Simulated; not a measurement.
**How far is this GaSb from the hull?**

The calculation used DFT PBE, scalar-relativistic, plane waves, PAW. Settings: cutoff 420 eV, Γ-centred meshes spaced at most about 0.3 Å⁻¹, and about 0.25 Å⁻¹ or finer for metals (2π included), Gaussian smearing. No spin polarisation.

Formation energies are uncorrected and refer to the elements' standard structures at the same level.

All energies are static (0 K, no zero-point motion). These runs have no spin–orbit coupling, which can matter for Sb.

The competitors are the elements and 1 reference phase of this chemical system (from databases or known types: GaSb), relaxed at the same level; other known phases may be missing.

The candidate was reached from: 4-connected net, two elements spread over the vertices, changed on relaxing.

```cif
data_structure
_symmetry_space_group_name_H-M 'C2/m'
_symmetry_Int_Tables_number 12
_cell_length_a 6.4739
_cell_length_b 5.4037
_cell_length_c 6.3806
_cell_angle_alpha 90.000
_cell_angle_beta 119.489
_cell_angle_gamma 90.000
_cell_volume 194.30
loop_
_atom_site_label
_atom_site_type_symbol
_atom_site_symmetry_multiplicity
_atom_site_Wyckoff_symbol
_atom_site_fract_x
_atom_site_fract_y
_atom_site_fract_z
_atom_site_occupancy
Ga1 Ga 4 i 0.26116 0.50000 0.85372 1
Sb1 Sb 4 i 0.76038 0.50000 0.69900 1
```

Question: Where does it stand against these competitors?

Answer: Not the lowest form: another structure of the same formula lies lower. Its formation energy is 0.026 eV/atom. The lowest competing phase at this composition is this:

```csv
phase,space group,source,share of atoms,ΔE_f (eV/atom)
GaSb,F-43m (No. 216),Materials Project,1.0000,-0.166
```

The candidate lies 192 meV/atom above this phase (193 meV/atom from unrounded values). The candidate matches no cell in the subsets of the Crystallography Open Database and the Materials Project at hand. It is metastable at best. Whether it is a true minimum wasn't tested by phonons.
